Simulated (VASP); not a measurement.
# Ir (Pm-3m) in VASP: electric field gradients with PBE

Aim: the electric field gradients of Ir with PBE.

All numbers are computed with VASP 6.6.1; they aren't measurements. Logs are shortened: lines on timing, memory, paths and dates and some standing lists are left out, and cuts for length are marked.

## Step 1: The undisturbed crystal

Symmetry: Pm-3m, No. 221, cubic system. Conventional cell: a = 2.570 Å, b = 2.570 Å, c = 2.570 Å, α = 90.00°, β = 90.00°, γ = 90.00°. Ir (site symmetry m-3m) has 6 Ir at 2.57 Å as nearest neighbours.

This isn't the form of Ir at room conditions, which is fcc.

## Step 2: Electric field gradients, PBE (z stretched by +4 % at fixed volume, PAW files)

The input, INCAR:

```
PREC     = Accurate       # precision mode
ENCUT    = 520            # plane-wave cutoff, eV
EDIFF    = 1E-8           # SCF threshold, eV
ISMEAR   = -1             # smearing method
SIGMA    = 0.05           # smearing width, eV
LREAL    = F              # projectors in reciprocal space
LASPH    = T              # aspherical terms in the spheres
NELM     = 100            # most SCF steps
ALGO     = Normal         # electronic algorithm
ISIF     = 2              # what is computed and relaxed
LWAVE    = F              # write WAVECAR
LCHARG   = F              # write CHGCAR
GGA      = PE             # functional
LEFG     = T            
NBANDS   = 10             # bands
```

The input, KPOINTS:

```
Automatic mesh
0
Gamma
  14 14 14
```

The input, POSCAR:

```
Ir
1.0
    2.5202500762      0.0000000000      0.0000000000
    0.0000000000      2.5202500762      0.0000000000
    0.0000000000      0.0000000000      2.6729672981
Ir
1
Direct
    0.0000000000      0.0000000000      0.0000000000
```

Potentials or basis: VASP PAW PBE potentials, release 64 (Ir).

The run is started by

```console
cat potpaw_PBE.64/Ir/POTCAR > POTCAR
mpirun -np 1 vasp_std > vasp.out
```

OUTCAR:

```text
PREC = Accurate
   ENCUT = 520
   EDIFF = 1E-8
   ISMEAR = -1
   LREAL = F
   LASPH = T
   NELM = 100
   ISIF = 2
   GGA = PE

 ion  position               nearest neighbor table
   1  0.000  0.000  0.000-

  LATTYP: Found a simple tetragonal cell.
 ALAT       =     2.5202500762
 C/A-ratio  =     1.0605960588

  Lattice vectors:

 A1 = (   2.5202500762,   0.0000000000,   0.0000000000)
 A2 = (   0.0000000000,   2.5202500762,   0.0000000000)
 A3 = (   0.0000000000,   0.0000000000,   2.6729672981)

Analysis of symmetry for initial positions (statically):
=====================================================================
 Subroutine PRICEL returns:
 Original cell was already a primitive cell.

 Routine SETGRP: Setting up the symmetry group for a
 simple tetragonal supercell.

 Subroutine GETGRP returns: Found 16 space group operations
 (whereof 16 operations were pure point group operations)
 out of a pool of 16 trial point group operations.

The static configuration has the point symmetry D_4h.

Analysis of symmetry for dynamics (positions and initial velocities):
=====================================================================
 Subroutine PRICEL returns:
 Original cell was already a primitive cell.

 Routine SETGRP: Setting up the symmetry group for a
 simple tetragonal supercell.

 Subroutine GETGRP returns: Found 16 space group operations
 (whereof 16 operations were pure point group operations)
 out of a pool of 16 trial point group operations.

The dynamic configuration has the point symmetry D_4h.

 Subroutine INISYM returns: Found 16 space group operations
 (whereof 16 operations are pure point group operations),
 and found     1 'primitive' translations

----------------------------------------------------------------------------------------

                                     Primitive cell

  volume of cell :      16.9778

  direct lattice vectors                    reciprocal lattice vectors
     2.520250076  0.000000000  0.000000000     0.396786021  0.000000000  0.000000000
     0.000000000  2.520250076  0.000000000     0.000000000  0.396786021  0.000000000
     0.000000000  0.000000000  2.672967298     0.000000000  0.000000000  0.374116062

  length of vectors
     2.520250076  2.520250076  2.672967298     0.396786021  0.396786021  0.374116062

  position of ions in fractional coordinates (direct lattice)
     0.000000000  0.000000000  0.000000000

  ion indices of the primitive-cell ions
   primitive index   ion index
                 1           1

----------------------------------------------------------------------------------------

 KPOINTS: Automatic mesh

Automatic generation of k-mesh.
 Grid dimensions read from file:
 generate k-points for:   14   14   14

 Generating k-lattice:

  Cartesian coordinates                     Fractional coordinates (reciprocal lattice)
     0.028341859  0.000000000  0.000000000     0.071428571  0.000000000  0.000000000
     0.000000000  0.028341859  0.000000000     0.000000000  0.071428571  0.000000000
     0.000000000  0.000000000  0.026722576     0.000000000  0.000000000  0.071428571

  Length of vectors
     0.028341859  0.028341859  0.026722576

  Shift w.r.t. Gamma in fractional coordinates (k-lattice)
     0.000000000  0.000000000  0.000000000

 Subroutine IBZKPT returns following result:
 ===========================================

 Found    288 irreducible k-points:

 Following reciprocal coordinates:
            Coordinates               Weight
  0.000000  0.000000  0.000000      1.000000
  0.071429  0.000000  0.000000      4.000000
  0.142857  0.000000  0.000000      4.000000
  0.214286  0.000000  0.000000      4.000000
  0.285714  0.000000  0.000000      4.000000
  0.357143  0.000000  0.000000      4.000000
[... 16 lines left out ...]
  0.285714  0.214286  0.000000      8.000000
  0.357143  0.214286  0.000000      8.000000
 [... further k-points ...]
   k-points           NKPTS =    288   k-points in BZ     NKDIM =    288   number of bands    NBANDS=     10
   number of dos      NEDOS =    301   number of ions     NIONS =      1
   total plane-waves  NPLWV =   8000
   dimension x,y,z NGX =    20 NGY =   20 NGZ =   20
   dimension x,y,z NGXF=    40 NGYF=   40 NGZF=   40
   ions per type =               1
   NGX,Y,Z   is equivalent  to a cutoff of  13.19, 13.19, 12.44 a.u.
   NGXF,Y,Z  is equivalent  to a cutoff of  26.39, 26.39, 24.88 a.u.
 SYSTEM =  unknown system
   PREC   = accura    normal or accurate (medium, high low for compatibility)
   ISTART =      0    job   : 0-new  1-cont  2-samecut
   ICHARG =      2    charge: 1-file 2-atom 10-const
   ISPIN  =      1    spin polarized calculation?
   LNONCOLLINEAR =      F non collinear calculations
   LSORBIT =      F    spin-orbit coupling
   LASPH  =      T    aspherical Exc in radial PAW
   ENCUT  =  520.0 eV  38.22 Ry    6.18 a.u.   4.69  4.69  4.97*2*pi/ulx,y,z
   NELM   =    100;   NELMIN=  2; NELMDL= -5     # of ELM steps
   EDIFF  = 0.1E-07   stopping-criterion for ELM
   LREAL  =      F    real-space projection
   EDIFFG = 0.1E-06   stopping-criterion for IOM
   NSW    =      0    number of steps for IOM
   IBRION =     -1    ionic relax: 0-MD 1-quasi-New 2-CG
   NFREE  =      0    steps in history (QN), initial steepest desc. (CG)
   ISIF   =      2    stress and relaxation
   ISYM   =      2    0-nonsym 1-usesym 2-fastsym
   POTIM  = 0.5000    time-step for ionic-motion
   TEBEG  =    0.0;   TEEND  =   0.0 temperature during run
   PSTRESS=    0.0 pullay stress
   NELECT =       9.0000    total number of electrons
   NUPDOWN=      -1.0000    fix difference up-down
   EMIN   =  10.00;   EMAX   =-10.00  energy-range for DOS
   EFERMI =   0.00;   METHOD = LEGACY
   ISMEAR =    -1;   SIGMA  =   0.05  broadening in eV -4-tet -1-fermi 0-gaus
   EFERMI_NEDOS =   21; number of points for ismear=-14 and -15
   IALGO  =     38    algorithm
   IMIX   =      4    mixing-type and parameters
     AMIX     =   0.40;   BMIX     =  1.00
     AMIX_MAG =   1.60;   BMIX_MAG =  1.00
  volume/ion in A,a.u.               =      16.98       114.57
  Fermi-wavevector in a.u.,A,eV,Ry     =   1.324937  2.503769 23.884471  1.755459
  Thomas-Fermi vector in A             =   2.454435
   LORBIT       =      0    0 simple, 1 ext, 2 COOP (PROOUT), +10 PAW based schemes
   GGA     = PE    functional components
   LHFCALC =     F    Hartree Fock is set to
   AEXX    =    0.0000 exact exchange contribution
   IVDW    =     0    specifies the selected vdW correction
   LEPSILON=     F    determine dielectric tensor
   LRPA    =     F    only Hartree local field effects (RPA)
 non-spin polarized calculation
  energy-cutoff  :      520.00
  volume of cell :       16.98
 maximum number of plane-waves:       474
 NGX is ok and might be reduce to    20
   NGX =  9   NGY =  9   NGZ =  9

 number of electron       9.0000001 magnetization

 Free energy of the ion-electron system (eV)
  ---------------------------------------------------
  ext. energy  EPLUGINS =         0.00000000
  ---------------------------------------------------
  free energy    TOTEN  =        -7.83543700 eV

  energy without entropy =       -7.82399416  energy(sigma->0) =       -7.82971558

 E-fermi :   7.4697     XC(G=0): -12.7464

 val. band max:        7.4696130009   @ k =   0.2143   0.2143   0.0000
 cond. band min:       7.4754053414   @ k =   0.2143   0.0714   0.0000
 fundamental gap:      0.0057923405
 Fermi energy:         7.4696908128

 k-point     1 :       0.0000    0.0000    0.0000
  band No.  band energies     occupation
      1      -1.6692      2.00000
      2       1.2488      2.00000
      3       1.6777      2.00000
      4       8.5881      0.00000
      5       8.5881      0.00000
      6       9.0181      0.00000
      7      21.3864      0.00000
      8      23.8948      0.00000
      9      23.8948      0.00000
     10      28.7106      0.00000

 k-point     2 :       0.0714    0.0000    0.0000
  band No.  band energies     occupation
      1      -1.4976      2.00000
      2       1.3761      2.00000
      3       1.7550      2.00000
      4       8.3720      0.00000
      5       8.6039      0.00000
      6       8.8294      0.00000
      7      21.7172      0.00000
      8      22.7493      0.00000
      9      24.2050      0.00000
     10      29.0982      0.00000
[... 274 lines left out ...]
 k-point    24 :       0.3571    0.2143    0.0000
  band No.  band energies     occupation
      1       2.0273      2.00000
      2       3.1446      2.00000
      3       4.3605      2.00000
      4       6.0532      2.00000
      5       7.4482      1.21140
      6       7.5243      0.50261
      7      16.2958      0.00000
      8      22.4817      0.00000
      9      25.8794      0.00000
     10      29.2735      0.00000

 [... further k-points ...]

------------------------ aborting loop because EDIFF is reached ----------------------------------------

  FORCE on cell =-STRESS in cart. coord.  units (eV):
  Direction    XX          YY          ZZ          XY          YZ          ZX
  --------------------------------------------------------------------------------------
  -------------------------------------------------------------------------------------
  Total        0.8602031      0.8602031     -1.1332720      0.0000000      0.0000000      0.0000000
  in kB       81.1765674     81.1765674   -106.9458219      0.0000000      0.0000000      0.0000000
  external PRESSURE =      18.4691043 kB  Pullay stress =       0.0000000 kB

 VOLUME and BASIS-vectors are now :
 -----------------------------------------------------------------------------
  energy-cutoff  :      520.00
  volume of cell :       16.98
      direct lattice vectors                 reciprocal lattice vectors
     2.520250076  0.000000000  0.000000000     0.396786021  0.000000000  0.000000000
     0.000000000  2.520250076  0.000000000     0.000000000  0.396786021  0.000000000
     0.000000000  0.000000000  2.672967298     0.000000000  0.000000000  0.374116062

 POSITION                                       TOTAL-FORCE (eV/Angst)
 -----------------------------------------------------------------------------------
      0.00000      0.00000      0.00000         0.000000      0.000000      0.000000
 -----------------------------------------------------------------------------------
    total drift:                               -0.000000     -0.000000     -0.000000

  FREE ENERGIE OF THE ION-ELECTRON SYSTEM (eV)
  ---------------------------------------------------
  free  energy   TOTEN  =        -7.8354369991 eV

  energy  without entropy=       -7.8239941556  energy(sigma->0) =       -7.82971558

 Electric field gradients (V/A^2)
---------------------------------------------------------------------
 ion       V_xx      V_yy      V_zz      V_xy      V_xz      V_yz
---------------------------------------------------------------------
   1     -23.948   -23.948    47.896    -0.000     0.000     0.000
---------------------------------------------------------------------

 Electric field gradients after diagonalization (V/A^2)
 (convention: |V_zz| > |V_xx| > |V_yy|)
----------------------------------------------------------------------
 ion       V_xx      V_yy      V_zz     asymmetry (V_yy - V_xx)/ V_zz
----------------------------------------------------------------------
   1     -23.948   -23.948    47.896       0.000
----------------------------------------------------------------------

           NMR quadrupolar parameters

 Cq : quadrupolar parameter    Cq=e*Q*V_zz/h
 eta: asymmetry parameters     (V_yy - V_xx)/ V_zz
 Q  : nuclear electric quadrupole moment in mb (millibarn)
----------------------------------------------------------------------
 ion       Cq(MHz)       eta       Q (mb)
----------------------------------------------------------------------
   1       0.116       0.000       1.000
----------------------------------------------------------------------
```

Wall time 21 s (1 thread of AMD EPYC 9R45 (Zen 5), shared host); peak memory 0.13 GiB.

What came out:

```
Free energy            : -7.8354 eV
Pressure               : 1.8 GPa
Band gap on the k mesh : none (metal or under the smearing width)
```

Stress tensor (GPa, compression positive):
```
  8.12   0.00   0.00
  0.00   8.12   0.00
  0.00   0.00 -10.69
```

Levels at points of the mesh, in eV from the Fermi level:
| k point | band 1 | band 2 | band 3 | band 4 | band 5 | band 6 | band 7 | band 8 | band 9 |
| --- | --- | --- | --- | --- | --- | --- | --- | --- | --- |
| (0.00, 0.00, 0.00) | -9.14 | -6.22 | -5.79 | 1.12 | 1.12 | 1.55 | 13.92 | 16.43 | 16.43 |
| (0.50, 0.00, 0.00) | -6.04 | -4.96 | -2.13 | -1.42 | -0.72 | 1.45 | 6.47 | 15.88 | 20.29 |
| (0.50, 0.50, 0.00) | -6.68 | -3.99 | -1.49 | -1.49 | 3.77 | 5.02 | 5.02 | 12.21 | 14.29 |
| (0.00, 0.00, 0.50) | -6.68 | -5.70 | -1.26 | -0.96 | -0.96 | 1.73 | 4.58 | 16.92 | 20.15 |
| (0.50, 0.00, 0.50) | -6.29 | -5.09 | -1.05 | -0.40 | 2.99 | 4.17 | 4.36 | 10.90 | 13.94 |
| (0.50, 0.50, 0.50) | -5.71 | -4.92 | -4.92 | 3.07 | 3.89 | 9.31 | 10.66 | 10.79 | 10.79 |

Electric field gradients, principal values (V/Å²):
| atom | Vxx | Vyy | Vzz |
| --- | --- | --- | --- |
| 1 Ir | -23.948 | -23.948 | 47.896 |

Spin-orbit coupling is left out, which matters for the levels of Ir.
